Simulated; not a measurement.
# MoAs2: the cost of one run

Method: DFT PBE, scalar-relativistic, plane waves, PAW.

**1. The starting structure**

The structure is cubic, space group Fm-3m (No. 225). Conventional cell: a = 6.172 Å, b = 6.172 Å, c = 6.172 Å, α = 90.00°, β = 90.00°, γ = 90.00°. Mo (site symmetry m-3m) has 8 As at 2.67 Å as nearest neighbours. As (site symmetry -43m) is surrounded by 4 Mo at 2.67 Å.

Coordinates:

```
Mo As
1.0
     0.00000    3.08584    3.08584
     3.08584    0.00000    3.08584
     3.08584    3.08584    0.00000
Mo As
1 2
Cartesian
  0.0000 0.0000 0.0000
  4.6288 4.6288 4.6288
  1.5429 1.5429 1.5429
```

A structure generator made this guess: species swapped into a database cell of YH2 (Fm-3m, No. 225), with Mo on the Y sites and As on the H sites. Lengths come from tabulated atomic sizes and are only a guess.

**2. A first look at the guess**

Input file input.yaml:

```yaml
crystal:
  lattice:
    - [0.0, 3.08584352, 3.08584352]
    - [3.08584352, 0.0, 3.08584352]
    - [3.08584352, 3.08584352, 0.0]
  atoms:
    - { symbol: Mo, position: [0.0, 0.0, 0.0] }
    - { symbol: As, position: [0.75, 0.75, 0.75] }
    - { symbol: As, position: [0.25, 0.25, 0.25] }
basis:
  ecutwfc: 420
kpoints:
  mp_grid: { grid: [6, 6, 6] }
hamiltonian:
  xc: pbe
scf:
  occupations: { method: gaussian, width: 0.1 }
  lower_state_search: "off"
output:
  forces: true
  stress: true
  eigenvalues: true
```

Launch:

```console
$ dft run input.yaml --threads 1 --pin off --max-ram 2048MiB --backend cpu --events-out ev --progress --plain --runs-dir out
```

Q: Estimate wall time and peak memory on 1 thread of Intel Xeon Platinum 8488C (Sapphire Rapids), shared host.

About 1.8 s, with a peak of 0.39 GiB.
